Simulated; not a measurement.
# LaSc3N4 (ordering on wurtzite) by several functionals

All numbers come from a PAW code. These are computed values for a non-magnetic cell that may be hypothetical; none is a measurement.

LaSc3N4, ordered on the wurtzite lattice (Pm) with 8 atoms a cell, relaxed with r2SCAN. The symmetry is Pm (No. 6, monoclinic); a = 5.291 Å, b = 3.682 Å, c = 6.517 Å, β = 90.3° in the conventional setting, 15.87 Å³ an atom. Around Sc lie 4 N at 2.08–2.24 Å; around Sc lie 4 N at 2.06–2.20 Å; around Sc lie 4 N at 2.04–2.16 Å; around La lie 4 N at 2.31–2.53 Å; around N lie 3 Sc at 2.08–2.11 Å and 1 La at 2.40 Å; around N lie 2 Sc at 2.04–2.06 Å and 2 La at 2.31 Å; around N lie 4 Sc at 2.16–2.17 Å; around N lie 3 Sc at 2.20–2.24 Å and 1 La at 2.53 Å.

```
Sc La N
1.0
     5.29128    0.00000    0.01586
     0.00000    3.68172    0.00000
     0.01708    0.00000    6.51692
Sc La N
3 1 4
Direct
  0.01804 0.00000 0.67649
  0.01216 0.50000 0.15182
  0.52554 0.50000 0.83522
  0.52861 0.00000 0.33858
  0.62539 0.00000 0.69715
  0.62267 0.50000 0.13767
  0.11766 0.50000 0.83008
  0.04992 0.00000 0.33300
```

Band edges at fixed r2SCAN geometry:

| level | k mesh | gap (eV) | kind | edges | least direct gap (eV) | rough cost |
| --- | --- | --- | --- | --- | --- | --- |
| PBE | 6×8×4 | 1.85 | indirect | E → D–B (0.10) | 1.90 | 70 core-seconds |
| PBE+SOC | 6×8×4 | 1.84 | indirect | E → D–B (0.13) | 1.88 | 7 core-minutes |
| r2SCAN | 6×8×4 | 2.15 | indirect | E → D–B (0.13) | 2.20 | 120 core-seconds |
| HSE06 | 4×4×2 | 2.84 | indirect | E → D | 2.88 | 7 core-minutes |
| PBE0 | 4×4×2 | 3.56 | indirect | E → D | 3.60 | 8 core-minutes |

PBE: smearing of 0.02 eV; the others have fixed occupations.
Wave cutoffs: 420 eV, 500 eV (r2SCAN).
Points off the special ones are mesh points or PBE's searched band edges, reused at the other levels.
Costs come from shared machines and give only the order; PBE's includes the band path. The runs had 4 threads of Arm Neoverse V2 (shared host).

HSE06 gives an indirect gap of 2.84 eV, from E to D; the least direct gap is 2.88 eV at D. Spin-orbit coupling changes the PBE gap by -0.012 eV, to 1.84 eV.

r2SCAN covers 30 % of the step from PBE to HSE06, while HSE06 needs about 4 times r2SCAN's rough cost (on a coarser mesh). For gaps to 0.1 eV, spin-orbit coupling (up to 0.02 eV here) can be left out. Direct and least gap lie within 0.04 eV at some levels, so the kind of gap isn't settled.

r2SCAN (ground state on 4×6×4): The clamped-ion dielectric constant comes out as a tensor with principal values 6.29, 6.33, 6.53. Born charges, averaged over directions: Sc +3.08 to +3.24, La +3.83, N -3.46 to -3.22 e.

Only the levels marked +SOC include spin-orbit coupling.
